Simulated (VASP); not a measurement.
# BN: energy and pressure at two fixed cells, by functional and dispersion

BN, P1 (no. 1), 4 atoms in the cell.

The cell is changed on purpose: last atom moved by 0.05 Å along a1+a2+a3.

| Functional | Dispersion | Energy of the cell in POSCAR.step1 less that of the cell in POSCAR.step2 (eV/atom) | Pressure on the cell in POSCAR.step2 (GPa) | Gap of the cell in POSCAR.step2 on the mesh (eV) |
|---|---|---|---|---|
| PBE, VDW_SR = 0.76 | MBD-FI | 0.0019 | 1.5 | 4.37 |
| PBE, VDW_SR = 0.83 | MBD-FI | 0.0008 | 2.4 | 4.37 |
| PBE, VDW_SR = 0.95 | MBD-FI | -0.0004 | 3.3 | 4.37 |
| PBE, VDW_SR = 1.1 | MBD-FI | -0.0013 | 4.0 | 4.37 |
| PBE, VDW_A2 = 3.5 | D3(BJ) | 0.0045 | 0.7 | 4.37 |
| PBE, VDW_A2 = 4.4407 | D3(BJ) | 0.0017 | 2.4 | 4.37 |
| PBE, VDW_A2 = 5.5 | D3(BJ) | -0.0001 | 3.5 | 4.37 |
| r2SCAN+rVV10, BPARAM = 6.3 | in the functional | 0.0056 | 0.1 | 4.90 |
| r2SCAN+rVV10, BPARAM = 9.0 | in the functional | 0.0047 | 0.6 | 4.94 |
| r2SCAN+rVV10, BPARAM = 11.95 | in the functional | 0.0042 | 0.9 | 4.95 |
| r2SCAN+rVV10, BPARAM = 15.7 | in the functional | 0.0039 | 1.1 | 4.97 |
| r2SCAN+rVV10, BPARAM = 20.0 | in the functional | 0.0037 | 1.2 | 4.97 |

## Input of the first row

INCAR:
```
PREC     = Accurate       # precision mode
ENCUT    = 520            # plane-wave cutoff, eV
EDIFF    = 1E-7           # SCF threshold, eV
ISMEAR   = 0              # smearing method
SIGMA    = 0.02           # smearing width, eV
LREAL    = F              # projectors in reciprocal space
LASPH    = T              # aspherical terms in the spheres
GGA_COMPAT= F            
ALGO     = Normal         # electronic algorithm
NELM     = 150            # most SCF steps
ISIF     = 2              # what is computed and relaxed
LWAVE    = F              # write WAVECAR
LCHARG   = F              # write CHGCAR
GGA      = PE             # functional
IVDW     = 263            # dispersion correction
VDW_SR   = 0.76         
LVDWEXPANSION= T            
NBANDS   = 16             # bands
KPAR     = 4             
```

KPOINTS:
```
k-points
0
Gamma
  9 9 3
```

POSCAR.step1:
```
BN
1.0
    2.5229766582      0.0000000000      0.0000000000
   -1.2614883291      2.1849618792      0.0000000000
    0.0000000000      0.0000000000      6.7014042731
N B
2 2
Direct
    0.6666666700      0.3333333300      0.2500000000
    0.3333333300      0.6666666700      0.7500000000
    0.6666666700      0.3333333300      0.7500000000
    0.3403851300      0.6737184600      0.2570517900
```

POSCAR.step2:
```
BN
1.0
    2.4982400000      0.0000000000      0.0000000000
   -1.2491200000      2.1635393048      0.0000000000
    0.0000000000      0.0000000000      6.6357000000
N B
2 2
Direct
    0.6666666700      0.3333333300      0.2500000000
    0.3333333300      0.6666666700      0.7500000000
    0.6666666700      0.3333333300      0.7500000000
    0.3403851300      0.6737184600      0.2570517900
```

Commands (each step's output is kept before the next begins):
```
cat potpaw_PBE.64/N/POTCAR potpaw_PBE.64/B/POTCAR > POTCAR
cp POSCAR.step1 POSCAR
mpirun -np 4 vasp_std > vasp.out
rm WAVECAR CHG
cp POSCAR.step2 POSCAR
mpirun -np 4 vasp_std > vasp.out
```

Changes of the last row against the first:
```
(all steps)
- GGA = PE
- IVDW = 263
- VDW_SR = 0.76
- LVDWEXPANSION = True
+ METAGGA = R2SCAN
+ LUSE_VDW = True
+ BPARAM = 20.0
+ LMIXTAU = True
```

VASP 6.6.1 took 195 s on 4 cores (Intel Xeon Platinum 8488C (Sapphire Rapids)), a shared host.
